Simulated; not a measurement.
Method: DFT PBE, scalar-relativistic, plane waves, PAW. All cells share a 420 eV cutoff and Γ-centred k meshes spaced at most about 0.3 Å⁻¹ (about 0.25 or finer for metals, 2π included). No spin polarisation in the final relaxations.

All energies are static (0 K, no zero-point motion). All come from trial cells, and lower structures may exist.

Question: Which of these relaxed structures of MgTe₅ is the lowest in energy?
A. Space group P-62m (No. 189), hexagonal, a = 7.163 Å, c = 4.139 Å. Around Mg lie 6 Te at 3.06 Å; around Te on a site of symmetry m2m lie 2 Mg at 3.06 Å and 4 Te at 3.22 Å; Te on a site of symmetry -6 has 6 Te at 3.22 Å.
B. Space group P6/mmm (No. 191), hexagonal, a = 6.411 Å, c = 5.481 Å. Mg is surrounded by 6 Te at 3.70 Å and 12 Te at 4.22 Å; Te on a site of symmetry mmm is surrounded by 8 Te at 3.21–3.31 Å and 4 Mg at 4.22 Å; around Te on a site of symmetry -6m2 lie 6 Te at 3.31 Å, 3 Mg at 3.70 Å and 3 Te at 3.70 Å.
C. Space group P4/mmm (No. 123), tetragonal, a = 6.017 Å, c = 6.015 Å. Mg has 6 Te at 3.01 Å; Te on a site of symmetry 4/mmm is surrounded by 2 Mg at 3.01 Å and 4 Te at 3.01 Å; Te on a site of symmetry mmm is surrounded by 2 Te at 3.01 Å and 2 Mg at 3.01 Å; Te on a second site of symmetry mmm is surrounded by 4 Te at 3.01 Å.
D. Space group F-43m (No. 216), cubic, a = 9.007 Å. Mg is surrounded by 16 Te at 3.73–3.90 Å; Te on a site of symmetry -43m is surrounded by 12 Te at 3.73 Å and 4 Mg at 3.90 Å; around Te on a site of symmetry 3m lie 6 Te at 3.18–3.19 Å, 3 Te at 3.73 Å and 3 Mg at 3.73 Å.

Answer: C. It has space group P4/mmm (No. 123); the next, A, with space group P-62m (No. 189), lies 170 meV/atom higher. Counting Te atoms around Mg (those within 1.25 times the shortest such distance or 1.15 times the sum of covalent radii, 1.27 where that leaves under three), the lowest and the next both have Mg 6. The lowest holds Te–Te bonds in all directions (shortest 3.01 Å); in the next the shortest Te–Te distance is 3.22 Å, near bonding range too.

These runs have no spin–orbit coupling, which can matter for Te. A magnetic state wasn't ruled out in cells without spin, among them F-43m. Cells relaxed within their symmetry can be saddle points. Some candidate types were left out of the draw beforehand, so a known form may be missing.

Run times: 4 of the runs behind this (PBE cell relaxation; inputs of 6 atoms) needed 1.8 to 3.8 min of wall time each, on one thread of Arm Neoverse V1. Launch command: `dft run input.yaml --threads 1 --pin off --max-ram 2560MiB --backend cpu --events-out ev --progress --plain --runs-dir out`. The hosts were shared, so the times are rough. The program was a development build.
